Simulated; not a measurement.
The cell is an ordered 8-atom cell of In2SbAs on the zincblende lattice (P-4m2); cell and atoms were relaxed with r2SCAN. It is tetragonal, P-4m2 (No. 115); conventional cell a = 4.486 Å, c = 12.638 Å, 31.79 Å³ an atom. Around As lie 4 In at 2.68 Å; around In lie 4 As at 2.68 Å; around In lie 2 As at 2.68 Å and 2 Sb at 2.81 Å; around Sb lie 4 In at 2.81 Å; around In lie 4 Sb at 2.81 Å.

```cif
data_structure
_symmetry_space_group_name_H-M 'P-4m2'
_symmetry_Int_Tables_number 115
_cell_length_a 4.4862
_cell_length_b 4.4862
_cell_length_c 12.6376
_cell_angle_alpha 90.000
_cell_angle_beta 90.000
_cell_angle_gamma 90.000
_cell_volume 254.35
loop_
_atom_site_label
_atom_site_type_symbol
_atom_site_symmetry_multiplicity
_atom_site_Wyckoff_symbol
_atom_site_fract_x
_atom_site_fract_y
_atom_site_fract_z
_atom_site_occupancy
As1 As 2 g 0.50000 0.00000 0.11593 1
In1 In 1 b 0.50000 0.50000 0.00000 1
In2 In 2 e 0.00000 0.00000 0.76768 1
Sb1 Sb 2 g 0.50000 0.00000 0.63367 1
In3 In 1 c 0.50000 0.50000 0.50000 1
```

The questions ask for values computed with a PAW code on this geometry. The calculation is non-magnetic, and the structure need not be a phase that has been made.

Given (6×6×2 mesh): r2SCAN gives a gap of zero: filled and empty bands touch at Γ.

Question: Estimate the gap with PBE on 6×6×2.

Answer: PBE gives no gap: the lowest nominally empty band dips 0.01 eV below the top of the last filled one (its bottom at Γ–Z (0.10 of the way from Γ), the top at Γ), so the cell is a metal or semimetal at this level.

Question: How does the gap change from r2SCAN to PBE+SOC (6×6×2)?

Answer: The PBE+SOC gap is direct at Γ–Z (0.10 of the way from Γ): 0.05 eV. (This is within a few times the smearing of 0.02 eV, so the filling near the edges can be smeared.) Spin-orbit coupling itself accounts for +0.051 eV, but from so small a gap the bands have probably crossed and parted again, inverted.

Question: Roughly how does the cost of the HSE06 run (4×4×2) compare with r2SCAN's (6×6×2)?

Answer: About 10 times as much (15 core-minutes against 90 core-seconds, on 4 threads of Arm Neoverse V1, on a shared host).

Only the levels marked +SOC include spin-orbit coupling.

The meshes of the hybrids are coarse, so their gaps aren't converged to the digits shown.
